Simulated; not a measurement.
## Is this Ga2AsP stable against decomposition?

These are results of an electronic-structure code, DFT PBE, scalar-relativistic, plane waves, PAW, not measurements. All cells share a 420 eV cutoff and Γ-centred k meshes spaced at most about 0.3 Å⁻¹ (about 0.25 or finer for metals, 2π included). No spin polarisation.

Formation energies are uncorrected and refer to the elements' standard structures at the same level. The references include black phosphorus.

All energies are static (0 K, no zero-point motion). The reference forms of As and P are held partly by dispersion forces, which this level lacks.

The competitors are the elements and 4 reference phases of this chemical system (from databases or known types: AsP, Ga2AsP, GaAs, GaP), relaxed at the same level; other known phases may be missing.

The candidate was reached from: random cell.

```cif
data_structure
_symmetry_space_group_name_H-M 'P 1'
_symmetry_Int_Tables_number 1
_cell_length_a 3.3432
_cell_length_b 3.3432
_cell_length_c 8.9579
_cell_angle_alpha 90.000
_cell_angle_beta 90.000
_cell_angle_gamma 120.000
_cell_volume 86.71
loop_
_atom_site_label
_atom_site_type_symbol
_atom_site_fract_x
_atom_site_fract_y
_atom_site_fract_z
_atom_site_occupancy
Ga1 Ga 0.66667 0.33333 0.36272 1
Ga2 Ga 0.66667 0.33333 0.06179 1
P1 P 0.00000 0.00000 0.83233 1
As1 As 0.66667 0.33333 0.67215 1
```

Problem. Is it stable, and against what?

Solution. Not stable. Its formation energy is 0.213 eV/atom. The lowest competing mixture at this composition is this:

```
phase      space group             source  share of atoms  ΔE_f (eV/atom)
 GaAs  F-43m (No. 216)                COD          0.5000          -0.352
  GaP  F-43m (No. 216)  Materials Project          0.5000          -0.432
```

The mixture lies at -0.392 eV/atom, and the candidate lies 0.60 eV/atom above it (0.61 eV/atom from unrounded values). The candidate matches no cell in the subsets of the Crystallography Open Database and the Materials Project at hand. A phase this far over the hull is unlikely to be made.
